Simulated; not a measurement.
These are results of DFT PBE, scalar-relativistic, plane waves, PAW, and for the lanthanide a 4f-in-core norm-conserving potential, not measurements. Settings: cutoff 690 eV, Γ-centred meshes spaced at most about 0.3 Å⁻¹, and about 0.25 Å⁻¹ or finer for metals (2π included), Gaussian smearing. No spin polarisation.

These are static total energies at zero pressure.

Problem. Which of these relaxed structures of Tm3F is the lowest in energy?
1.

```cif
data_structure
_symmetry_space_group_name_H-M 'Amm2'
_symmetry_Int_Tables_number 38
_cell_length_a 3.4127
_cell_length_b 10.1589
_cell_length_c 5.7407
_cell_angle_alpha 90.000
_cell_angle_beta 90.000
_cell_angle_gamma 90.000
_cell_volume 199.02
loop_
_atom_site_label
_atom_site_type_symbol
_atom_site_symmetry_multiplicity
_atom_site_Wyckoff_symbol
_atom_site_fract_x
_atom_site_fract_y
_atom_site_fract_z
_atom_site_occupancy
Tm1 Tm 2 b 0.50000 0.00000 0.34843 1
Tm2 Tm 4 d 0.00000 0.16750 0.80025 1
F1 F 2 a 0.00000 0.00000 0.04956 1
```

2.

```cif
data_structure
_symmetry_space_group_name_H-M 'P4/mmm'
_symmetry_Int_Tables_number 123
_cell_length_a 5.4802
_cell_length_b 5.4802
_cell_length_c 3.3847
_cell_angle_alpha 90.000
_cell_angle_beta 90.000
_cell_angle_gamma 90.000
_cell_volume 101.65
loop_
_atom_site_label
_atom_site_type_symbol
_atom_site_symmetry_multiplicity
_atom_site_Wyckoff_symbol
_atom_site_fract_x
_atom_site_fract_y
_atom_site_fract_z
_atom_site_occupancy
Tm1 Tm 1 c 0.50000 0.50000 0.00000 1
Tm2 Tm 2 e 0.50000 0.00000 0.50000 1
F1 F 1 a 0.00000 0.00000 0.00000 1
```

3.

```cif
data_structure
_symmetry_space_group_name_H-M 'Pm-3m'
_symmetry_Int_Tables_number 221
_cell_length_a 4.7034
_cell_length_b 4.7034
_cell_length_c 4.7034
_cell_angle_alpha 90.000
_cell_angle_beta 90.000
_cell_angle_gamma 90.000
_cell_volume 104.05
loop_
_atom_site_label
_atom_site_type_symbol
_atom_site_symmetry_multiplicity
_atom_site_Wyckoff_symbol
_atom_site_fract_x
_atom_site_fract_y
_atom_site_fract_z
_atom_site_occupancy
Tm1 Tm 3 d 0.50000 0.00000 0.00000 1
F1 F 1 b 0.50000 0.50000 0.50000 1
```

Solution. 1. The next of these, cell 2, lies 0.68 eV/atom higher. Forms: cell 1 Amm2; cell 2 P4/mmm; cell 3 Pm-3m. Counting Tm atoms around F (those within 1.25 times the shortest such distance or 1.15 times the sum of covalent radii; a plus sign parts nearer from farther groups; the shortest distance is added where it is long for a bond): cell 1 has F 4; cell 2 has F 8+4 from 3.2 Å; cell 3 has F 12 from 3.3 Å. Origin: cell 1, invented, then shaken at random and relaxed again; cell 2 and cell 3, invented. Shaken at random and relaxed again, cell 2 falls into cell 1, 0.68 eV/atom lower, so it is a saddle point or a shallow minimum. The lowest form computed isn't among them: it has space group Amm2 (No. 38), 26.3 Å³/atom and lies 43 meV/atom below the best shown.

Cells without such a test can be saddle points. Some candidate types were left out of the draw beforehand, so a known form may be missing.

The lanthanide is trivalent by construction, without f bands, f moments or other valences.
